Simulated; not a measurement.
A generator proposed this cell of SnGe3Se4.

```
Sn Ge Se
1.0
     5.83778    0.00000    0.00000
     0.00000    5.83778    0.00000
     0.00000    0.00000    5.83778
Sn Ge Se
1 3 4
Direct
  0.00000 0.00000 0.00000
  0.50000 0.00000 0.50000
  0.00000 0.50000 0.50000
  0.50000 0.50000 0.00000
  0.50000 0.50000 0.50000
  0.00000 0.50000 0.00000
  0.50000 0.00000 0.00000
  0.00000 0.00000 0.50000
```

Theory: DFT PBE, scalar-relativistic, plane waves, PAW. Cutoff 420 eV; k points 4×4×4 on the computed 8-atom cell (Γ-centred); Gaussian smearing, width 0.10 eV; no spin polarisation.

Formation energies are uncorrected and refer to the elements' standard structures at the same level. The references include grey tin.

Q: How far from equilibrium is it?

A: The pressure is -1.8 GPa (it wants to contract), the largest force is 0.00 eV/Å (symmetry fixes the atoms), and the energy is −0.24 eV/atom against the elements. The shortest distance is 2.92 Å.

Q: How much does it gain on relaxing, and where does it end?

A: Relaxing gains under 0.1 eV/atom (the start's value is from the coarse mesh, so the gain is rough) in 7 ionic steps and ends at −0.24 eV/atom on the finer mesh. The symmetry stays Pm-3m (No. 221). The volume per atom shrinks by 3.2 %, from 24.9 to 24.1 Å³. The shortest distance goes from 2.92 Å (Ge–Se and Sn–Se) to 2.89 Å (Ge–Se and Sn–Se). Conventional cell: a = 5.775 Å. Around Sn lie 6 Se at 2.89 Å; around Ge lie 6 Se at 2.89 Å; Se on a site of symmetry m-3m has 6 Ge at 2.89 Å; 1 more site not described.

The last run used an 8×8×8 mesh for its 8-atom cell and Gaussian smearing of 0.10 eV. The reference form of Se is held partly by dispersion forces, which this level lacks. The relaxation can't lower the symmetry of the start. A structure relaxed within its symmetry needn't be a true minimum. Another cell of SnGe3Se4 relaxed alike, in R-3m, lies 21 meV/atom lower, so this cell isn't the stable form at this level.

Wall times with 8 atoms in the input, where recorded: PBE single point, 4.1 s; PBE cell relaxation (3 runs), 31 s to 5.1 min each. They ran on one thread of Intel Xeon 6975P-C (Granite Rapids). Launch command: `dft run input.yaml --threads 1 --pin off --max-ram 2560MiB --backend cpu --events-out ev --progress --plain --runs-dir out`. The times give a sense of scale, and aren't a controlled comparison. The hosts were shared with other jobs. The program was a development build.
